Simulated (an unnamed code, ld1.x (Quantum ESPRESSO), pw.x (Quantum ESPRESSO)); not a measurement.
phosphorus: does the RRKJ potential hold in the solid?

phosphorus (P), norm-conserving RRKJ (Kleinman–Bylander form), made with ld1.x (Quantum ESPRESSO) 7.5 (PBE, scalar-relativistic). Core [Ne], reference 3s2 3p3. Waves: 3s (bound): rc 1.35 bohr; 3p (bound): rc 1.20 bohr. Local part: all-electron potential smoothed inside 1.10 bohr (lloc = -2). Core correction: none. rho0 = 0.02.

Crystal test: diamond P in pw.x 7.5, no spin, 8³ k-points, Fermi–Dirac smearing 0.01 Ry, cutoffs 110/440 Ry. The reference is all-electron LAPW (unnamed code) with the same functional, mesh and smearing; V0 and B0 come from Birch–Murnaghan fits to the pressures at five volumes. Errors are pseudo minus all-electron; Δ is the rms difference of the E(V) curves that follow from these fits, minima aligned, over ±6 % about the mean V0. Mesh and smearing are coarse, so the numbers serve the comparison and aren't converged zero-temperature values; the lattice is a test structure that the element need not adopt.

| V (Å³/atom) | P all-electron (GPa) | P pseudo (GPa) |
| --- | --- | --- |
| 19.902 | 1.99 | 3.80 |
| 20.425 | 0.85 | 2.44 |
| 20.949 | -0.21 | 1.18 |
| 21.473 | -1.21 | 0.01 |
| 21.996 | -2.14 | -1.07 |

All-electron: a0 = 5.504 Å (V0 = 20.84 Å³/atom), B0 = 41.6 GPa.

Pseudopotential: mean pressure error (GPa): +1.42; a0 (Å): 5.559; a0 error (%): +1.01; B0 error (%): +10.4; Δ (meV/atom): 6.2. This is a poor potential for the solid.

Problem. At the middle volume, how do free energy and pressure move when the wave cutoff is lowered (ecutrho kept at four times it)?

Solution.

| cutoff (Ry) | shift of F (meV/atom) | shift of P (GPa) |
| --- | --- | --- |
| 50 | +821.1 | -14.29 |
| 66 | +184.5 | -6.88 |
| 88 | +5.1 | -0.49 |

The run at the middle volume (29 k-points, 7 iterations) took about 62 s on one core of a shared host (Neoverse-N1, 64 threads, 124 GiB, load 60).
